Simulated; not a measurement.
# Re: the change of pressure with volume per atom

Results calculated with a development build, not measured. Equation of state of a cubic crystal from periodic Kohn-Sham density functional theory without spin; pressure corrected for the finite basis.

Cell of the first row (space group Fm-3m, No. 225):
```
cell vectors (Å)
   0.0000     1.9182     1.9182
   1.9182     0.0000     1.9182
   1.9182     1.9182     0.0000
atoms (fractions of the cell vectors)
Re  0.00000  0.00000  0.00000
```

Settings of every row: formula Re; structure type fcc; functional PBE; spin treatment none; k mesh 24x24x24; occupation method fermi-dirac; occupation width 0.061225619 eV; wave cutoff 420 eV; datasets soft-1 PAW; density cutoff ratio 4.

Limits: a cubic model structure, not a phase known at ambient conditions; no spin-orbit coupling, which can matter with elements this heavy.

| row | volume per atom (Å³) | pressure (GPa) | energy above lowest point (meV/atom) |
| --- | --- | --- | --- |
| 1 | 14.117 | 25.288 | 66.37 |
| 2 | 14.417 | 15.822 | 28 |
| 3 | 14.718 | 7.325 | 6.45 |
| 4 | 15.018 | ? | ? |
| 5 | 15.319 | -7.153 | 7.1 |
| 6 | 15.619 | -13.292 | 26.37 |
| 7 | 15.919 | -18.788 | 56.54 |

Question: what pressure should row 4 give?

Worked fit of pressure. Take u = (V_r/V)^(2/3) − 1 with V_r = 15.018 Å³ an atom, which is twice the finite (Eulerian) strain; such expansions in the strain, on which the Birch-Murnaghan equation of state is built, carry the rest volume and the bulk modulus. The shown rows have u = 0.04211, 0.0276, 0.01354, -0.01314, -0.02582, -0.0381. Least squares give pressure = −0.2967 + 541.578 × u + 1517.82 × u² + 1132 × u³ GPa; a parabola predicts inner rows, each left out in turn, worse (root mean square 0.026 against 0.013 GPa). The rows lie off it by 0.003, -0.009, 0.008, 0.001, -0.004, 0.002 (root mean square 0.0054 GPa). The pressure vanishes at u = 0.0005, or V = 15.01 Å³ an atom, and there the bulk modulus at fixed shape and fractions is B = −V dP/dV = (2/3)(1 + u) dP/du = 362 GPa. The withheld row has u = 0, so the fit gives −0.2967 + 541.578 × (0) + 1517.82 × (0)² + 1132 × (0)³ = -0.297 GPa.

The calculation gave -0.305 GPa. The fit lies 0.008 GPa (2.6 % of the value, 0.018 % of the column's range) above it; its largest miss of a shown row is 0.009 GPa.

The other values of row 4: energy above lowest point 0 meV/atom.
